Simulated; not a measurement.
The calculation used DFT PBE, scalar-relativistic, plane waves, PAW. All cells share a 420 eV cutoff and Γ-centred k meshes spaced at most about 0.3 Å⁻¹ (about 0.25 or finer for metals, 2π included). Spin is collinear.

Temperature and zero-point effects are left out.

Question: Which of these relaxed structures of MnCoC4N4 is the lowest in energy?
1.
(parallel moments up to 2.7 μB)
```cif
data_structure
_symmetry_space_group_name_H-M 'P4/mmm'
_symmetry_Int_Tables_number 123
_cell_length_a 6.9447
_cell_length_b 6.9447
_cell_length_c 3.4157
_cell_angle_alpha 90.000
_cell_angle_beta 90.000
_cell_angle_gamma 90.000
_cell_volume 164.73
loop_
_atom_site_label
_atom_site_type_symbol
_atom_site_symmetry_multiplicity
_atom_site_Wyckoff_symbol
_atom_site_fract_x
_atom_site_fract_y
_atom_site_fract_z
_atom_site_occupancy
Mn1 Mn 1 c 0.50000 0.50000 0.00000 1
Co1 Co 1 a 0.00000 0.00000 0.00000 1
C1 C 4 j 0.18688 0.81312 0.00000 1
N1 N 4 j 0.30651 0.69349 0.00000 1
```

2.
(opposed, unequal moments (Mn +3.6, Co -2.2 μB))
```cif
data_structure
_symmetry_space_group_name_H-M 'P-43m'
_symmetry_Int_Tables_number 215
_cell_length_a 5.9386
_cell_length_b 5.9386
_cell_length_c 5.9386
_cell_angle_alpha 90.000
_cell_angle_beta 90.000
_cell_angle_gamma 90.000
_cell_volume 209.44
loop_
_atom_site_label
_atom_site_type_symbol
_atom_site_symmetry_multiplicity
_atom_site_Wyckoff_symbol
_atom_site_fract_x
_atom_site_fract_y
_atom_site_fract_z
_atom_site_occupancy
Mn1 Mn 1 a 0.00000 0.00000 0.00000 1
Co1 Co 1 b 0.50000 0.50000 0.50000 1
C1 C 4 e 0.20046 0.20046 0.20046 1
N1 N 4 e 0.31427 0.31427 0.31427 1
```

Answer: 1. The other, cell 2, lies 133 meV/atom higher. Forms: cell 1 P4/mmm; cell 2 P-43m. Both come from invented guesses. Even the lowest of the cells shown lies +0.28 eV/atom against the elements.

In such compounds of Co and Mn a zero gap at this level may well be an artefact, since no Hubbard U is applied. The magnetic state reached may not be the lowest. Cells relaxed within their symmetry can be saddle points. Some types were kept out of the candidates beforehand, so the set may lack a known form.
